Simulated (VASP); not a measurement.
## NaF: work function with HSE06

Slab: NaF, a slab with vacuum.

```xyz
12
Lattice="3.3191 0.0000 0.0000 0.0000 3.3191 0.0000 0.0000 0.0000 25.7346" Properties=species:S:1:pos:R:3 pbc="T T T"
Na    0.0000    0.0000    7.0114
Na    1.6595    1.6595    9.3430
Na    0.0000    0.0000   11.6936
Na    1.6595    1.6595   14.0410
Na    0.0000    0.0000   16.3917
Na    1.6595    1.6595   18.7232
F     1.6595    1.6595    6.9865
F     0.0000    0.0000    9.3470
F     1.6595    1.6595   11.6939
F     0.0000    0.0000   14.0408
F     1.6595    1.6595   16.3877
F     0.0000    0.0000   18.7481
```

The cell was built by a generator and needn't be a form met in nature.

```yaml
Program: VASP 6.6.1
Task: work function
Functional: HSE06
Potentials_or_basis: VASP PAW PBE potentials, release 64 (Na_pv, F)
Cutoff: 520 eV
k_mesh: 6 × 6 × 1
Occupations: gaussian, width 0.03 eV
Spin: no spin polarisation
Grid_for_exact_exchange_PRECFOCK: Fast
Dipole_correction: yes
Screening_parameter: 0.2 1/A
Further_INCAR_settings: ALGO = Normal; EDIFF = 1e-06
```

```
Largest force                          : 0.068 eV/Å
Band gap on the k mesh                 : 7.44 eV, direct
Ionisation potential of the upper face : 8.34 eV
```

Forces in eV/Å, atoms in the order of the input:
```
Na   0.000  0.000  0.041
Na   0.000  0.000 -0.013
Na   0.000  0.000  0.001
Na   0.000  0.000 -0.001
Na   0.000  0.000  0.013
Na   0.000  0.000 -0.041
F    0.000  0.000  0.068
F    0.000  0.000 -0.001
F    0.000  0.000 -0.004
F    0.000  0.000  0.004
F    0.000  0.000  0.001
F    0.000  0.000 -0.068
```

Levels at points of the mesh, in eV from the valence-band top:
```tsv
k point	band 38	band 39	band 40	band 41	band 42	band 43	band 44	band 45	band 46	band 47
(0.00, 0.00, 0.00)	-0.12	0.00	0.00	0.00	0.00	7.44	7.56	8.25	8.74	9.08
(0.50, 0.00, 0.00)	-0.34	-0.20	-0.20	-0.07	-0.07	10.80	10.80	11.08	11.08	11.89
(0.50, 0.50, 0.00)	-0.55	-0.50	-0.50	-0.15	-0.15	13.68	13.68	14.14	14.14	14.21
```

Run time: 21 min on 8 MPI ranks on Intel(R) Xeon(R) 6975P-C (Granite Rapids), on a shared host, peak memory 0.66 GiB a rank.

Caveat: the PAW data sets were made with another functional, which shifts forces and pressure a little.
